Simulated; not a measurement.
Theory: DFT PBE, scalar-relativistic, plane waves, PAW. All cells share a 420 eV cutoff and Γ-centred k meshes spaced at most about 0.3 Å⁻¹ (about 0.25 or finer for metals, 2π included). Spin is collinear in cells that carry moments; the others ran without spin or lost their moments.

These are static total energies at zero pressure.

Two relaxed structures of ScAl4N:

A. (no moments)

```yaml
crystal:
  lattice:
    - [0.00000, 4.01091, 4.01091]
    - [4.01091, 0.00000, 4.01091]
    - [4.01091, 4.01091, 0.00000]
  atoms:
    - { symbol: Sc, position: [0.75000, 0.75000, 0.75000] }
    - { symbol: Al, position: [0.59447, 0.13518, 0.13518] }
    - { symbol: Al, position: [0.13518, 0.59447, 0.13518] }
    - { symbol: Al, position: [0.13518, 0.13518, 0.59447] }
    - { symbol: Al, position: [0.13518, 0.13518, 0.13518] }
    - { symbol: N, position: [0.00000, 0.00000, 0.00000] }
```

B. (no moments)

```yaml
crystal:
  lattice:
    - [6.46373, 0.00000, 0.00000]
    - [-3.23187, 5.59775, 0.00000]
    - [0.00000, 0.00000, 2.80373]
  atoms:
    - { symbol: Sc, position: [0.66667, 0.33333, 0.00000] }
    - { symbol: Al, position: [0.33333, 0.66667, 0.00000] }
    - { symbol: Al, position: [0.72836, 0.86418, 0.50000] }
    - { symbol: Al, position: [0.13582, 0.86418, 0.50000] }
    - { symbol: Al, position: [0.13582, 0.27164, 0.50000] }
    - { symbol: N, position: [0.00000, 0.00000, 0.00000] }
```

Question: Which is lower in energy, and by how much?

Answer: B is lower, by 93 meV/atom. A has space group F-43m (No. 216), 21.5 Å³/atom and no gap on its mesh; B has space group P-6m2 (No. 187), 16.9 Å³/atom and no gap. Counting Al or Sc atoms around N (for each partner element, those within 1.25 times its shortest distance or 1.15 times the sum of covalent radii, where it is the nearest in units of that sum or under 1.3), A has N 4 and B has N 6. The denser one is the lower, and pressure would at first widen the difference. Even the lower one lies +0.05 eV/atom against the reference forms of the elements (uncorrected), a margin that errors in the energy of the gaseous reference can exceed. Both come from invented guesses. The lowest form computed isn't among them: it has space group R3m (No. 160), 16.5 Å³/atom and lies 62 meV/atom below the best shown.

Another magnetic order may lie lower. Cells relaxed within their symmetry can be saddle points. Some types were kept out of the candidates beforehand, so the set may lack a known form.
